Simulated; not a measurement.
The cell is CsI in the rocksalt structure; cell and atoms were relaxed with r2SCAN. Cs is surrounded by 6 I at 3.89 Å; I is surrounded by 6 Cs at 3.89 Å.

Space group Fm-3m (No. 225). a = 7.786 Å, b = 7.786 Å, c = 7.786 Å, α = 90.00°, β = 90.00°, γ = 90.00°
```tsv
atom	site	symmetry	x	y	z
Cs	4a	m-3m	0.0000	0.0000	0.0000
I	4b	m-3m	0.5000	0.0000	0.0000
```

3 runs of a plane-wave code on this cell differ in the functional (and in the settings that go with it). Levels are in eV from each run's valence top; v1 is the last filled band, c1 the first empty one.

Run A, mean stress 0.0 GPa (compression positive):

| point | v4 | v3 | v2 | v1 | c1 | c2 |
| --- | --- | --- | --- | --- | --- | --- |
| Γ | -6.89 | 0.00 | 0.00 | 0.00 | 4.48 | 6.17 |
| X | -6.96 | -0.30 | -0.10 | -0.10 | 4.86 | 6.63 |
| U | -6.91 | -0.37 | -0.26 | -0.21 | 5.50 | 7.15 |

Run B, mean stress 0.0 GPa (compression positive):

| point | v4 | v3 | v2 | v1 | c1 | c2 |
| --- | --- | --- | --- | --- | --- | --- |
| Γ | -7.04 | 0.00 | 0.00 | 0.00 | 5.02 | 6.79 |
| X | -7.11 | -0.31 | -0.10 | -0.10 | 5.44 | 7.22 |
| U | -7.06 | -0.38 | -0.27 | -0.22 | 6.10 | 7.76 |

Run C, mean stress +0.2 GPa (compression positive):

| point | v4 | v3 | v2 | v1 | c1 | c2 |
| --- | --- | --- | --- | --- | --- | --- |
| Γ | -6.73 | 0.00 | 0.00 | 0.00 | 3.92 | 5.68 |
| X | -6.79 | -0.29 | -0.09 | -0.09 | 4.49 | 5.91 |
| U | -6.75 | -0.38 | -0.26 | -0.21 | 5.11 | 6.71 |

Question: Match the runs to PBE, r2SCAN, r2SCANh.

Answer: A is r2SCAN, B is r2SCANh, C is PBE. In order of the gap: PBE 3.92, r2SCAN 4.48, r2SCANh 5.02 eV.

No spin polarisation. The prototype was imposed, so other structures may be more stable.

No spin-orbit coupling is included; it can move band edges with weight on the heavy atoms by tenths of an eV.

The program warns that its thresholds are loose for a hybrid's stress.

The meshes of the hybrids are coarse, so their gaps aren't converged to the digits shown.

Wall-clock times with 2 atoms in the input: PBE band structure, 2.4 s; PBE relaxation, 3 s; r2SCAN single point, 4 s; r2SCAN relaxation, 11 s; r2SCANh single point, 73 s. They ran on 2 threads (processor not recorded). This isn't a like-for-like benchmark. The program was a development build.
